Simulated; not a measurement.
**Polymorphs of Ta₃RhN₄**

These are results of DFT PBE, scalar-relativistic, plane waves, PAW, not measurements. Settings: cutoff 420 eV, Γ-centred meshes spaced at most about 0.3 Å⁻¹, and about 0.25 Å⁻¹ or finer for metals (2π included), Gaussian smearing. Spin is collinear in cells that carry moments; the others ran without spin or lost their moments.

Formation energies are uncorrected and refer to the elements' standard structures at the same level (N₂ as a molecule).

All energies are static (0 K, no zero-point motion). The comparison covers the computed candidates alone. The k mesh leaves some 4 meV/atom of noise in the energy of each metallic cell. Spin–orbit coupling, which can matter for Ta, is left out. Another magnetic order may lie lower.

Invented guesses were relaxed alike, and ends that match in structure, energy and magnetic state were merged. ΔE counts from the first row. Coordination counts N atoms around Rh and Ta (those within 1.25 times the shortest such distance or 1.15 times the sum of covalent radii; a plus sign parts nearer from farther groups; the shortest distance is added where it is long for a bond; a slash parts the counts of unlike sites).

```csv
#,reached from,type and space group,atoms,Å³/atom,coordination,ΔE (meV/atom),gap on mesh (eV),moments
1,Mg3ZnO4 type (P4/mmm),P4/mmm (No. 123),8,11.2,"Ta 1+4/6, Rh 4",0,0.00,none
2,random cell,P-43m (No. 215),8,13.4,"Ta 4, Rh 4",40,0.00,none
3,Sr3CaO4 type (Pm-3m),Pm-3m (No. 221),8,10.7,"Ta 6, Rh 6",44,0.00,none
4,KCu4S3 type (P4/mmm),P4/mmm (No. 123),8,12.4,"Ta 4/8, Rh 8 from 3.2 Å",87,0.00,"parallel, 0.2 μB"
5,Sm3ErS4 type (Pmmm),Pmmm (No. 47),8,10.7,"Ta 6, Rh 6",111,0.00,none
```

The lowest: Space group P4/mmm (No. 123), tetragonal, a = 2.990 Å, c = 10.047 Å. Ta on a site of symmetry 4mm has 1 N at 2.05 Å, 4 N at 2.26 Å, 4 Rh at 2.95 Å, 1 N at 2.97 Å and 4 Ta at 2.99 Å; Ta on a site of symmetry 4/mmm is surrounded by 6 N at 2.11–2.18 Å and 4 Ta at 2.99 Å; Rh is surrounded by 4 N at 2.11 Å, 2 N at 2.84 Å and 8 Ta at 2.95 Å; N on a site of symmetry 4mm has 5 Ta at 2.18–2.26 Å; N on a site of symmetry 4/mmm has 2 Ta at 2.05 Å and 4 Rh at 2.11 Å; 1 more site not described. Its energy over the elements is −0.58 eV/atom. It lies below the elements, which doesn't yet make it stable against other compounds or structures. An observed structure of this formula, if there is one, may be missing.

```yaml
crystal:
  lattice:
    - [2.98956, 0.00000, 0.00000]
    - [0.00000, 2.98956, 0.00000]
    - [0.00000, 0.00000, 10.04679]
  atoms:
    - { symbol: Ta, position: [0.50000, 0.50000, 0.79550] }
    - { symbol: Ta, position: [0.00000, 0.00000, 0.50000] }
    - { symbol: Ta, position: [0.50000, 0.50000, 0.20450] }
    - { symbol: Rh, position: [0.00000, 0.00000, 0.00000] }
    - { symbol: N, position: [0.00000, 0.00000, 0.28299] }
    - { symbol: N, position: [0.50000, 0.50000, 0.00000] }
    - { symbol: N, position: [0.00000, 0.00000, 0.71701] }
    - { symbol: N, position: [0.50000, 0.50000, 0.50000] }
```

The second: Space group P-43m (No. 215), cubic, a = 4.751 Å. Ta is surrounded by 4 N at 2.02 Å, 4 Rh at 3.36 Å and 8 Ta at 3.36 Å; Rh has 4 N at 2.19 Å and 12 Ta at 3.36 Å; around N lie 3 Ta at 2.02 Å and 1 Rh at 2.19 Å. Counting N atoms around Rh and Ta, the first has Ta 1+4/6, Rh 4 and the second has Ta 4, Rh 4. Cells relaxed within their symmetry can be saddle points. Some structure types and database cells were kept out of the candidates from the start, so a known form may be missing.
